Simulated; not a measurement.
input.yaml

```yaml
crystal:
  lattice:
    - [3.3702877019, 0.0, 0.0]
    - [-1.685143851, 2.9187547679, 0.0]
    - [0.0, 0.0, 3.2954413662]
  atoms:
    - { symbol: P, position: [0.3333333333, 0.6666666667, 0.25] }
    - { symbol: P, position: [0.6666666667, 0.3333333333, 0.75] }
hamiltonian:
  xc: r2scan
  pseudopotentials:
    kind: paw
    paw:
      P: "pseudopotentials/P.paw"
basis:
  ecutwfc: 500
  fft_grid_basis: typed
kpoints:
  mp_grid: { grid: [12, 12, 11], shift: [0, 0, 0] }
magnetization:
  spin_polarized: false
scf:
  occupations: { method: fermi_dirac, width: 0.1 }
  lower_state_search: "off"
output:
  stress: true
```

Output

```
Engine: dft, x86_64-unknown-linux-gnu
Pseudopotentials: kind: paw
Pseudopotential: P, paw, valence charge 5, recommended cutoff 500 eV (meta_gga) 
Functional definition: r2SCAN
  parameter k0 = 0.174
  parameter k1 = 0.065
  parameter a1 = 4.9479
  exchange = r2scan_x(k0 = k0, k1 = k1, a1 = a1)
  correlation = r2scan_c
Crystal: 2 atoms, lattice volume = 32.417 Å³
Basis set: ecut = 500 eV, 829 PW (Γ), exchange–correlation on 100×100×100 points (64 copies of the dense FFT grid, shifted against one another)
Bands: 9, of which v1, the nominal top of the filled ones, is band 5 counted from 1 (4 counted from 0)
Symmetry: 24 space group operations
Space group: P63/mmc (ITA 194), of the structure as read, at distance tolerance 3.2e-5 Å
k-points: 114 of 1584
Non-local potential: P, projectors of the file, l = 0: 2, l = 1: 2, l = 2: 2
PAW form: soft (Blöchl's): semilocal exchange-correlation on the pseudo side does not see the compensation charge
PAW frozen core: P, regenerated for the run's functional (the file was generated under x = pbe(κ = 0.804, μ = 0.2195149727645171), c = pbe(β = 0.06672455060314922))
PAW one-centre angular grid: P, 302 points (default); XC on 160 Gauss nodes
Initial density: superposition of atomic densities (neutral atoms: chi_scale 0, normalization atom), corrected by the library's trained network
Initial wavefunctions: pseudopotential atomic-orbital guess
Functional: x = r2scan, c = r2scan; τ floored in thin density (d = 2e-4 eV/Å³)
SCF iter   1: F=-1517.279128 eV  HF=-1517.248574 eV  |F-HF|=3.06e-2  |Δ(HF+E_count)|=         —  Δρ=5.58e-3  dr2=5.19e-3  dr2_τ=5.13e-3  ethr=1.77e-3  ⟨swp⟩=6.2  Hψ=8718  notcnv=0
SCF iter   2: F=-1517.282180 eV  HF=-1517.280911 eV  |F-HF|=1.27e-3  |Δ(HF+E_count)|=   3.23e-2  Δρ=3.59e-3  dr2=2.08e-3  dr2_τ=8.23e-5  ethr=5.19e-5  ⟨swp⟩=2.0  Hψ=2964  notcnv=0
SCF iter   3: F=-1517.282342 eV  HF=-1517.282313 eV  |F-HF|=2.96e-5  |Δ(HF+E_count)|=   1.40e-3  Δρ=5.34e-4  dr2=1.01e-4  dr2_τ=4.46e-6  ethr=2.08e-5  ⟨swp⟩=2.7  Hψ=1637  notcnv=0
SCF iter   4: F=-1517.282353 eV  HF=-1517.282339 eV  |F-HF|=1.37e-5  |Δ(HF+E_count)|=   2.64e-5  Δρ=2.55e-4  dr2=1.87e-5  dr2_τ=1.56e-6  ethr=1.01e-6  ⟨swp⟩=2.1  Hψ=1549  notcnv=0
SCF iter   5: F=-1517.282355 eV  HF=-1517.282355 eV  |F-HF|=2.35e-7  |Δ(HF+E_count)|=   1.57e-5  Δρ=3.32e-5  dr2=3.05e-7  dr2_τ=2.44e-8  ethr=1.87e-7  ⟨swp⟩=2.7  Hψ=1632  notcnv=0
SCF iter   6: F=-1517.282355 eV  HF=-1517.282355 eV  |F-HF|=2.74e-10  |Δ(HF+E_count)|=   2.74e-7  Δρ=1.15e-6  dr2=2.52e-10  dr2_τ=2.21e-11  ethr=1.00e-9  ⟨swp⟩=5.0  Hψ=3476  notcnv=0
SCF 1 converged in 6 iterations: F = -1517.282355 eV  dr2 = 2.52e-10
SCF converged after 6 iterations
Free energy (F): -1517.282355 eV
Harris-Foulkes:  -1517.282355 eV  (|F-HF|=2.74e-10)
Internal energy: -1517.256747 eV  (E = F + TS)
E sigma→0 (E₀):  -1517.269551 eV
Entropy (-TS):   -0.025607 eV (-12.804 meV/atom)
Fermi energy:    9.503928 eV
--- Per-component energies (eV) ---
  E_band       = 28.181128
  E_kinetic    = 137.652172
  E_local      = -64.535474  (includes V_loc(G=0)·N_el)
  E_nonlocal   = 65.661779
  E_hartree    = 13.967877
  E_xc         = -115.579272
  E_vxc        = -129.173332  (∫ρ·V_xc dr)
  E_paw        = -1151.220839  (= ΣΔE_a)
  E_vpaw       = -15.506036  (= ΣTr[D̂ρ^β])
  E_aug_tail   = 0.000001  (compensation charges beyond the density's cutoff)
  E_vtau       = 6.146338  (kinetic-family band-sum trace: ∫τ·v_τ [+ j·A + Jᵃ·Aᵃ] dr)
  E_ewald      = -403.021308
  E_core_change = -0.181684  (= ΣΔE_core)
  E_smearing   = -0.025607  (= −TS)
  E_closure    = 0.000000  (closes the sum)
  Σ components = -1517.282355   (vs F -1517.282355, Δ=0.00e0)
--- Stress (GPa, compression-positive) ---
       -5.018666       0.000000       0.000000
        0.000000      -5.018666       0.000000
        0.000000       0.000000      -7.558920
  P = ⅓ Tr σ = -5.8654 GPa (-58.654 kbar)
```

Launched by

```sh
dft run input.yaml --threads 1 --pin off --max-ram 3584MiB --backend cpu --events-out ev --progress --plain --runs-dir out
```

On 1 thread of Intel(R) Xeon(R) Platinum 8259CL CPU @ 2.50GHz (Skylake/Cascade Lake) (shared host) this took about 5.2 s of wall time and 5.1 s of CPU time.
